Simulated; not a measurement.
Runs of the program on MnCl2. All rows change the cell; the cell of one of them follows. It takes space group Fm-3m (No. 225, cubic). The conventional cell has a = 6.327 Å, b = 6.327 Å, c = 6.327 Å, α = 90.00°, β = 90.00°, γ = 90.00°. Mn (site symmetry m-3m) has 8 Cl at 2.74 Å as nearest neighbours. Cl (site symmetry -43m) is surrounded by 4 Mn at 2.74 Å. The cell comes from a database or a generator and needn't be the stable form of this composition.

| level | spin | U | cutoff (eV) | hubbard projectors | double counting | gap on the mesh (eV) | pressure (GPa) | moment (μB) |
| --- | --- | --- | --- | --- | --- | --- | --- | --- |
| r2SCAN+U | collinear, ferrimagnetic start | Mn d U = 6 eV | 500 | ortho-atomic (the default) | fll (the default) | 3.66 | 2.8 | 0.00 |
| r2SCAN+U | collinear, antiferromagnetic start | Mn d U = 7 eV | 500 | ortho-atomic (the default) | fll (the default) | 3.66 | (a) | 0.00 |
| PBEsol | collinear, antiferromagnetic start | - | 420 | - | - | 1.86 | -2.4 | 0.00 |
| PBEsol | collinear, ferrimagnetic start | - | 420 | - | - | 2.25 | -2.4 | 0.00 |
| PBEsol+U | collinear, antiferromagnetic start | Mn d U = 5 eV | 420 | ortho-atomic (the default) | fll (the default) | 3.20 | 0.2 | 0.00 |
| r2SCAN+U | collinear, antiferromagnetic start | Mn d U = 6 eV | 500 | ortho-atomic (the default) | fll (the default) | (b) | 2.8 | 0.00 |

Alike in all rows: task single point; potentials or basis built-in PAW; cell another cell of the same crystal, with 6 atoms; k mesh 5 × 5 × 5; smearing gaussian 0.05 eV.

Q: Fill in the values left out.

A: (a) 3.1; (b) 4.01.

Caveats: odd divisions of the mesh miss points on the zone boundary, where band edges often lie, so the gap on the mesh can be too wide; the PAW data sets come from PBE, with cores solved anew for the run's functional, which leaves a small shift of forces and pressure; the magnetic or orbital state may not be the lowest (some runs).

A k mesh can miss the band edges.

Wall times with 6 atoms in the input: PBEsol single point (2 runs), 6.3 to 9.7 s each; PBEsol+U single point, 9.6 s; r2SCAN+U single point (3 runs), 17 to 32 s each. They ran on 2 threads of Arm Neoverse V1. Launch command: `dft run input.yaml --threads 2 --pin off --max-ram 5632MiB --backend cpu --events-out ev --progress --plain --runs-dir out`. This isn't a like-for-like benchmark. The hosts were shared, and the program was a development build.
